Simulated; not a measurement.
## PbSe₂ (fluorite structure)

Computed with an electronic-structure code (plane waves, PAW, 420 eV cutoff): PBE with spin–orbit coupling, two-component spinors, 8×8×8 k-mesh, Gaussian smearing of 0.05 eV; PAW files: the program's generated set soft_2.

```
CELL_PARAMETERS angstrom
0.00000 3.56103 3.56103
3.56103 0.00000 3.56103
3.56103 3.56103 0.00000
ATOMIC_POSITIONS crystal
Pb 0.00000 0.00000 0.00000
Se 0.25000 0.25000 0.25000
Se 0.75000 0.75000 0.75000
```

The structure was built from a prototype; whether the compound forms in it isn't claimed.

Cell and atoms are those of this level's equilibrium.

The cell has space group Fm-3m (read at 0.01 Å). In it the stress is -0.05, -0.05, -0.05, 0.00, 0.00, 0.00 GPa and the largest force component 0.000 eV/Å. Each change below starts from this cell, without further relaxation. Stress is in GPa, positive in compression, in the order xx, yy, zz, yz, xz, xy; energies are counted from the cell above and are free energies with the smearing's entropy, which match forces and stress in a metal.

**Question.** What happens when atom 1 (Pb) is moved by 0.20 Å along z?

**Answer.** The energy changes by 35.7 meV per cell, and the force on it along the shift is -0.370 eV/Å (−F/u = 1.85 eV/Å²). Stress: 0.43, 0.43, 0.24, 0.00, 0.00, 0.00.
```tsv
atom	Fx (eV/Å)	Fy	Fz
Pb1	0.000	0.000	-0.370
Se2	0.000	0.000	0.185
Se3	0.000	0.000	0.185
```
In a harmonic crystal the energy would rise by −½F·u = ½ × 1.85 × 0.20² eV = 37.0 meV, close to the run's value; the rest is anharmonic or numerical.

**Question.** What stress follows from an engineering strain of 3 % in xy, atoms carried along?

**Answer.** -0.02, -0.02, 0.02, 0.00, 0.00, -0.48 GPa; the energy changes by 4.1 meV per cell.
```tsv
atom	Fx (eV/Å)	Fy	Fz
Pb1	0.000	0.000	0.000
Se2	0.000	0.000	-0.093
Se3	0.000	0.000	0.093
```
The change of the stress over the strain gives a clamped-atom stiffness of about 16.1 GPa for this component.
In a harmonic crystal the energy would rise by V(½Cε² − σ₀ε), with σ₀ the stress of the unstrained cell, = 4.1 meV, which matches.

Cost: 3 timed runs behind this (inputs of 3 atoms) needed 14 to 27 s of wall time each, on 4 threads (processor not recorded). The program was a development build.
